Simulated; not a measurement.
# RbVCl3: magnetic states

One table from this session's results is given with a row withheld; the runs are named, their logs left out.

Program: an electronic-structure code. Level of theory: DFT PBE, scalar-relativistic, plane waves, PAW. These are calculated values, not measurements.

### The system as given

It takes space group Pm-3m (No. 221, cubic). The conventional cell has a = 4.980 Å, b = 4.980 Å, c = 4.980 Å, α = 90.00°, β = 90.00°, γ = 90.00°. Rb (site symmetry m-3m) is surrounded by 12 Cl at 3.52 Å. V (site symmetry m-3m) is surrounded by 6 Cl at 2.49 Å. Cl (site symmetry 4/mmm) is surrounded by 2 V at 2.49 Å and 4 Rb at 3.52 Å.

Structure file:

```xyz
5
Lattice="4.9800 0.0000 0.0000 0.0000 4.9800 0.0000 0.0000 0.0000 4.9800" Properties=species:S:1:pos:R:3 pbc="T T T"
Rb    0.0000    0.0000    0.0000
V     2.4900    2.4900    2.4900
Cl    2.4900    2.4900    0.0000
Cl    2.4900    0.0000    2.4900
Cl    0.0000    2.4900    2.4900
```

This is a hypothetical structure, made by putting the elements on a prototype's sites.

The first run:

(A quick probe on a coarse mesh, which set the mesh and smearing, is not shown.)

input.yaml

```yaml
crystal:
  lattice:
    - [4.98, 0.0, 0.0]
    - [0.0, 4.98, 0.0]
    - [0.0, 0.0, 4.98]
  atoms:
    - { symbol: Rb, position: [0.0, 0.0, 0.0] }
    - { symbol: V, position: [0.5, 0.5, 0.5], spin: 2.67 }
    - { symbol: Cl, position: [0.5, 0.5, 0.0] }
    - { symbol: Cl, position: [0.5, 0.0, 0.5] }
    - { symbol: Cl, position: [0.0, 0.5, 0.5] }
basis:
  ecutwfc: 420
kpoints:
  mp_grid: { grid: [8, 8, 8] }
hamiltonian:
  xc: pbe
scf:
  occupations: { method: gaussian, width: 0.02 }
output:
  forces: true
  stress: true
  eigenvalues: true
  populations: true
  write_density: true
  write_potential: true
  elf: true
  volumetric_format: npy
magnetization:
  spin_polarized: true
relax:
  adjacent_minimum: "off"
  f_tol: 0.01
  max_steps: 80
  cell: { stress_tol: 0.05 }
```

Started as:

```
> dft run input.yaml --threads 1 --pin off --max-ram 2560MiB --backend cpu --events-out ev --progress --plain --runs-dir out
```

Among the steps run: Full relaxation; Magnetic start: no spin polarisation; Magnetic start: ferromagnetic; Magnetic start: large parallel starting moments; Start: antiferromagnetic, doubled cell, propagation vector (0, 0, 1/2); Magnetic start: antiferromagnetic, doubled cell, propagation vector (0, 1/2, 1/2); Magnetic start: antiferromagnetic, doubled cell, propagation vector (1/2, 1/2, 1/2); Magnetic start: small parallel starting moments.

One of the session's tables, all rows but one given; the rest of the session is left out.

It belongs to the step «The magnetic starts in order of energy». 

| start | energy above the lowest (meV/atom) | gap on the mesh (eV) | pressure (GPa) |
| --- | --- | --- | --- |
| antiferromagnetic, doubled cell, propagation vector (1/2, 1/2, 1/2) | 0.00 | 1.09 | -0.4 |
| antiferromagnetic, doubled cell, propagation vector (0, 1/2, 1/2) | ? | ? | ? |
| antiferromagnetic, doubled cell, propagation vector (0, 0, 1/2) | 10.7 | 0.35 | -0.2 |
| ferromagnetic | 16.5 | 0.33 | 0.0 |
| large parallel starting moments | 16.5 | 0.33 | 0.0 |
| small parallel starting moments | 16.5 | 0.33 | 0.0 |
| no spin | 295 | metal | -2.7 |

**Question.** Estimate the row for antiferromagnetic, doubled cell, propagation vector (0, 1/2, 1/2).

**Answer.** energy above the lowest (meV/atom): 5.16; gap on the mesh (eV): 0.61; pressure (GPa): -0.3. In the column «energy above the lowest (meV/atom)» it lies between antiferromagnetic, doubled cell, propagation vector (1/2, 1/2, 1/2) (0.00) and antiferromagnetic, doubled cell, propagation vector (0, 0, 1/2) (10.7).

Caveats from the session: Warnings in the runs' records: given moment on shells.

Wall-clock times, where recorded: PBE single point (8 runs, 5 to 10 atoms), 7.5 to 91 s each; PBE cell relaxation (5 atoms), 83 s. They ran on one thread of Arm Neoverse V1. The times give a sense of scale, and aren't a controlled comparison. The hosts were shared with other jobs. The program was a development build.
